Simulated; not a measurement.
Could Ga₂AsN exist in this structure?

Plane-wave DFT with scalar-relativistic PAW potentials. The crystal relaxes under PBE to P3m1 with a = 3.625 Å, c = 6.097 Å, 17.34 Å³/atom. No spin polarisation. The structure is a made-up candidate, not known to be the stable one.

```yaml
crystal:
  lattice:
    - [3.62466, 0.00000, 0.00000]
    - [-1.81233, 3.13905, 0.00000]
    - [0.00000, 0.00000, 6.09672]
  atoms:
    - { symbol: Ga, position: [0.33333, 0.66667, 0.95781] }
    - { symbol: Ga, position: [0.66667, 0.33333, 0.54975] }
    - { symbol: As, position: [0.33333, 0.66667, 0.36752] }
    - { symbol: N, position: [0.66667, 0.33333, 0.87291] }
```

Question: Test it against the elements, against displacements at the zone centre and against strain.

Answer:
- Energy over the elements: -0.042 eV/atom (PBE, standard states in the same functional, gases uncorrected)
- Optical modes at Γ: all 9 real, 76 to 531 cm⁻¹ (PBE, no gap at this level, so no LO-TO term)
- Least eigenvalue of the elastic tensor: 34 GPa (PBE, smearing 0.15 eV on a cell relaxed with it; where the run has no gap this value hangs on mesh and smearing)

It passes all three tests. So it is a local minimum against everything tried and bound against the elements. Modes at other wave vectors, other structures and decomposition into other compounds weren't tested here.

Time and hardware: 6 timed runs behind this took 4 s to 20 min of wall time each (median 27 s), on 1 to 4 threads of Arm Neoverse V1 or Intel Xeon Platinum 8488C (Sapphire Rapids), where recorded. Of these: PBE cell relaxation, 27 s on 4 threads; PBE elastic-constant run, 20 min on 2 threads. This isn't a like-for-like benchmark. Some hosts were shared with other jobs. The program was a development build.
